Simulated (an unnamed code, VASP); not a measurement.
## Sn5S8: VASP beside the unnamed code

```xyz
13
Lattice="7.4000 0.0000 0.0000 -3.7000 6.4086 0.0000 0.0000 0.0000 13.9000" Properties=species:S:1:pos:R:3 pbc="T T T"
Sn    0.0635   -0.0342    2.1586
Sn   -1.7249    3.2071    2.4819
Sn    3.7621   -0.1060    2.4823
Sn    1.8483    3.2079    2.4708
Sn   -3.6334    6.3724    5.5975
S     1.8318    0.9895    3.9649
S     0.0596    2.1912    0.9135
S     0.0679    4.2362    4.0376
S    -1.7094    5.2621    0.9168
S     5.6971    0.9862    3.9666
S     3.7629    2.1019    1.1313
S     3.7617    4.3313    3.9646
S     1.8341    5.2654    0.9136
```

Alike in both runs: functional PBEsol; k mesh 2 × 2 × 1; occupations fermi-dirac, width 0.05 eV; no spin polarisation.

The unnamed code relaxed the structure, and its values are those at the end. VASP's run is a single point on that final structure, the one shown.

```csv
,VASP,unnamed code
version,VASP 6.6.1,unnamed code
potentials or method,"VASP PAW PBE potentials, release 64 (Sn_d, S)","scalar-relativistic, plane waves, PAW"
plane-wave cutoff (eV),520,420
valence electrons in the cell,118,118
```

|  | VASP | unnamed code | unnamed code less VASP |
| --- | --- | --- | --- |
| rms of the force components (eV/Å) | 0.021 | 0.019 | -0.0018 |

With one functional, cell and mesh, what is left measures potentials, basis and numerics. The unnamed code warned: «xc_potential_rough_in_thin_density».

Caveats: the k mesh is coarse (spacing up to 0.49 Å⁻¹), so the values aren't converged; the PAW data sets were made with another functional, which shifts forces and pressure a little (VASP).

Cost of the runs:

- unnamed code: 113 s of wall time on 1 thread of an Arm Neoverse V1, started by `dft run input.yaml --threads 1 --pin off --max-ram 3072MiB --backend cpu --events-out ev --progress --plain --runs-dir out`.

Each time is that of a single run on a host shared with other jobs, which can slow it. The unnamed code's time covers its whole relaxation, of 9 steps. The unnamed code was a development build. These times show the scale of the cost.
